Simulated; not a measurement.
The elements of this relaxed trial crystal are hidden behind letters.

```
lattice vectors (Å)
  -2.2203    4.6465    2.4790
   2.2203   -4.6465    2.4790
   2.2203    4.6465   -2.4790
fractional positions
X 0.8636 0.8636 0.0000
Z 0.2402 0.9200 0.3202
Z 0.5998 0.9200 0.6798
Q 0.5487 0.0487 0.5000
Q 0.3293 0.8789 0.9534
Q 0.3293 0.3760 0.4504
Q 0.9256 0.8789 0.5496
Q 0.9256 0.3760 0.0466
```

All numbers below come from an electronic-structure code, DFT PBE, scalar-relativistic, plane waves, PAW. Plane waves to 420 eV, an 8×8×8 mesh through Γ for the 8-atom cell and 0.10 eV Gaussian smearing; no spin polarisation.

```
Space group                              : Imm2 (No. 44)
Conventional cell                        : a = 4.441 Å, b = 9.293 Å, c = 4.958 Å
Volume per atom                          : 12.79 Å³
Density                                  : 3.60 g/cm³
Formation energy                         : −2.32 eV/atom
Gap on the 8×8×8 mesh of the 8-atom cell : 0 eV (a metal)
```

Energies are uncorrected and count from the elements' standard states at the same level.

**Question.** X is an s-block element of period 5, Z is a p-block element of period 3 and Q is a p-block element of period 2. Which elements are they?

**Answer.** X = Sr, Z = Al, Q = O, so the formula is SrAl2O5. Density times volume gives a mean mass of 3.60 × 12.79/1.6605 = 27.7 u per atom, and this set has 27.7 u. Around Sr lie 4 O at 2.54 Å, 2 O at 2.71 Å, 2 Al at 2.99 Å and 4 O at 3.21 Å; Al is surrounded by 5 O at 1.79–1.87 Å and 1 Sr at 2.99 Å; O on a site of symmetry mm2 is surrounded by 2 Al at 1.79 Å and 2 Sr at 2.71 Å; 1 more site not described. Other sets within the hints have nearly the same mass, so mass alone doesn't settle it; this one was computed.

The cell is a metal run without spin, though a test with spin on the coarse mesh kept 0.9 μB a cell, so a magnetic state probably lies lower. Symmetry constrained the relaxation, so the result can be a saddle point. Another cell of the same search, in Pmmn, lies 215 meV/atom lower, so this cell isn't the stable form at this level.

Wall-clock times, where recorded: PBE single point (2 runs, 8 atoms), 15 to 18 s each; PBE cell relaxation (3 runs, 8 to 16 atoms), 45 s to 3.5 min each. They ran on one thread of Intel Xeon 6975P-C (Granite Rapids). Launch command: `dft run input.yaml --threads 1 --pin off --max-ram 2560MiB --backend cpu --events-out ev --progress --plain --runs-dir out`. This isn't a like-for-like benchmark. The hosts were shared, and the program was a development build.
